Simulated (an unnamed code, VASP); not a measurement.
**TeH in VASP and in the unnamed code**

```
H Te
1.0
     0.00000    2.43604    2.43604
     2.43604    0.00000    2.43604
     2.43604    2.43604    0.00000
H Te
1 1
Direct
  0.00000 0.00000 0.00000
  0.50000 0.50000 0.50000
```

The cell was built by a generator and needn't be a form met in nature.

Alike in both runs: functional LDA; k mesh 11 × 11 × 11; occupations fermi-dirac, width 0.0551 eV; no spin polarisation.

The unnamed code relaxed the structure, and its values are those at the end. VASP's run is a single point on that final structure, the one shown.

|  | VASP | unnamed code |
| --- | --- | --- |
| version | VASP 6.6.1 | unnamed code |
| potentials or method | VASP PAW LDA potentials, release 64 (H, Te) | PAW plane waves |
| plane-wave cutoff (eV) | 520 | 420 |
| valence electrons in the cell | 7 | 17 |

|  | VASP | unnamed code | unnamed code less VASP |
| --- | --- | --- | --- |
| pressure (GPa) | 0.0 | 0.0 | +0.03 |

The two sets of potentials don't hold the same shells in valence.

The runs have no spin-orbit coupling, so splittings on Te are missing.

Time and hardware:

- unnamed code: 9.8 s of wall time on 2 threads of an Arm Neoverse V2, started by `dft run input.yaml --threads 2 --pin off --max-ram 3584MiB --backend cpu --events-out ev --progress --plain --runs-dir out`.

Each run was timed once on a host shared with other jobs, which can slow it. The unnamed code's time covers its whole relaxation, of 8 steps. The unnamed code was a development build. These times show the scale of the cost.
